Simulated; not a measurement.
CsI (NiAs type) at its r2SCAN geometry, run at 2 levels of theory. All values are calculated for a non-magnetic cell, which may be hypothetical.

The LDA input:
```yaml
crystal:
  lattice:
    - [5.3636200166, 0.0, 0.0]
    - [-2.6818100083, 4.6450311906, 0.0]
    - [0.0, 0.0, 9.4547854576]
  atoms:
    - { symbol: Cs, position: [0.0, 0.0, 0.0] }
    - { symbol: Cs, position: [0.0, 0.0, 0.5] }
    - { symbol: I, position: [0.3333333333, 0.6666666667, 0.25] }
    - { symbol: I, position: [0.6666666667, 0.3333333333, 0.75] }
kpoints:
  mp_grid: { grid: [6, 6, 4] }
  band_path:
    path:
      - [0.0, 0.0, 0.0]
      - [0.5, 0.0, 0.0]
      - [0.3333333333, 0.3333333333, 0.0]
      - [0.0, 0.0, 0.5]
      - [0.5, 0.0, 0.5]
      - [0.3333333333, 0.3333333333, 0.5]
    npoints: 1
hamiltonian:
  xc: lda
scf:
  occupations: { method: fixed }
  n_extra_bands: 5
output:
  forces: true
  stress: true
  eigenvalues: true
  write_density: true
  write_potential: true
  elf: true
  volumetric_format: npy
```

Main results, then, where recorded, the levels near the gap in eV from the Fermi energy (columns number the bands from 0), one row a point of the path (Γ, M, K, A, L, H):
```
Crystal: 4 atoms, lattice volume = 235.558 Å³
Symmetry: 24 space group operations
Space group: P63/mmc (ITA 194)
```
```
Basis set: ecut = 420 eV, 4561 PW (Γ)
Bands: 31, of which v1, the nominal top of the filled ones, is band 26 counted from 1 (25 counted from 0)
k-points: 21 of 144
Free energy (F): -25727.461679 eV
Fermi energy:    1.631979 eV
--- Stress (GPa, compression-positive) ---
       -1.167386       0.000000       0.000000
        0.000000      -1.167386       0.000000
        0.000000       0.000000      -1.307951
  P = ⅓ Tr σ = -1.2142 GPa (-12.142 kbar)
```
```tsv
band_22	band_23	band_24	band_25	band_26	band_27	band_28
-0.291	-0.101	0.000	0.000	3.515	4.642	5.537
-0.355	-0.326	-0.219	-0.100	4.389	5.212	5.773
-0.499	-0.347	-0.347	-0.126	5.357	5.357	5.558
-0.151	-0.151	-0.151	-0.151	4.554	4.554	5.350
-0.332	-0.332	-0.228	-0.228	4.930	4.930	5.574
-0.391	-0.391	-0.327	-0.327	5.588	5.588	5.874
```

LDA gives a direct gap of 3.52 eV at Γ.

Q: Another run on the same cell gave
```
Basis set: ecut = 500 eV, 5927 PW (Γ)
Bands: 31, of which v1, the nominal top of the filled ones, is band 26 counted from 1 (25 counted from 0)
k-points: 21 of 144
Free energy (F): -26434.917141 eV
Fermi energy:    1.580659 eV
--- Stress (GPa, compression-positive) ---
        0.011279       0.000000       0.000000
        0.000000       0.011279       0.000000
        0.000000       0.000000       0.010872
  P = ⅓ Tr σ = 0.0111 GPa (0.111 kbar)
```
```tsv
band_22	band_23	band_24	band_25	band_26	band_27	band_28
-0.272	-0.100	0.000	0.000	4.437	5.321	6.257
-0.334	-0.317	-0.213	-0.097	5.045	5.949	6.530
-0.479	-0.333	-0.333	-0.121	6.029	6.029	6.300
-0.140	-0.140	-0.140	-0.140	5.431	5.431	6.025
-0.318	-0.318	-0.216	-0.216	5.584	5.584	6.418
-0.356	-0.356	-0.314	-0.314	6.265	6.265	6.546
```
Which level of theory and mesh gave it?

A: It is r2SCAN, on 6×6×4; the blocks that differ from the first input, but for the band path:
```yaml
hamiltonian:
  xc: r2scan
```
With r2SCAN the gap is 4.44 eV and direct, at Γ. The mean stress is close to zero (0.01 GPa).

Totals of different functionals can't be compared.

No spin-orbit coupling is included; it can move band edges with weight on the heavy atoms by tenths of an eV.

Time and hardware: 5 timed runs behind this (inputs of 4 atoms) took 16 to 76 s of wall time each (median 25 s), on 2 threads of Intel Xeon at 2.5 GHz (Skylake/Cascade Lake). Of these: LDA single point, 16 s; r2SCAN single point, 25 s; r2SCAN relaxation, 76 s. Launch command: `dft run input.yaml --threads 2 --pin off --max-ram 2211MiB --backend cpu --events-out ev --progress --plain --runs-dir out`. Each time covers all that its run computed. The hosts were shared with other jobs. The program was a development build.
